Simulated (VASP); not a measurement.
# FeNi₃, self-consistent run: which settings are enough?

FeNi₃, Pm-3m (no. 221), 4 atoms in the cell. R2SCAN; PAW potentials Ni, Fe (PBE set). VASP 6.6.1.

Wanted: energy within 0.2 meV/atom; Fermi level within 0.005 eV.

What the run is for: comparing ways to start.

POSCAR:
```
FeNi3
1.0
    3.5450000000      0.0000000000      0.0000000000
    0.0000000000      3.5450000000      0.0000000000
    0.0000000000      0.0000000000      3.5450000000
Ni Fe
3 1
Direct
    0.5000000000      0.5000000000      0.0000000000
    0.5000000000      0.0000000000      0.5000000000
    0.0000000000      0.5000000000      0.5000000000
    0.0000000000      0.0000000000      0.0000000000
```

## How the run starts

| How the run starts | Energy less reference (meV/atom) | Fermi level (eV) | Time (s) |
|---|---|---|---|
| from scratch: 17 SCF iterations | 0.00 | 8.6147 | 79 |
| PBE orbitals (WAVECAR): 14 + 11 SCF iterations (time of both runs) | 0.00 | 8.6147 | 63 |
| PBE density (CHGCAR): 14 + 18 SCF iterations (time of both runs) | 0.00 | 8.6145 | 90 |
| loose PBE orbitals: 12 + 11 SCF iterations (time of both runs) | 0.00 | 8.6146 | 61 |

## Question

For each series: keep the first row unless others stay within half of the tolerance and take at least 30 % less time, and then take the fastest.

## Answer

- How the run starts: from scratch: 17 SCF iterations

The chosen settings are those of the reference run.

## The input

INCAR:
```
SYSTEM = FeNi3
ALGO = Normal
EDIFF = 1E-6
ENCUT = 440
GGA_COMPAT = .FALSE.
ISIF = 2
ISMEAR = 1
ISPIN = 2
KPAR = 2
LASPH = .TRUE.
LCHARG = .FALSE.
LMAXMIX = 4
LMIXTAU = .TRUE.
LORBIT = 11
LREAL = .FALSE.
LWAVE = .FALSE.
MAGMOM = 1 1 1 3
METAGGA = R2SCAN
NELM = 200
PREC = Accurate
SIGMA = 0.1
```

KPOINTS:
```
k-points
0
Gamma
  9 9 9
```

Commands:
```
cat potpaw_PBE.64/Ni/POTCAR potpaw_PBE.64/Fe/POTCAR > POTCAR
mpirun -np 2 vasp_std > vasp.out
```

Limits: The moments start parallel; another order may lie lower.

The chosen input took VASP 6.6.1 79 s on 2 cores (Intel Xeon Platinum 8488C (Sapphire Rapids)), a shared host.
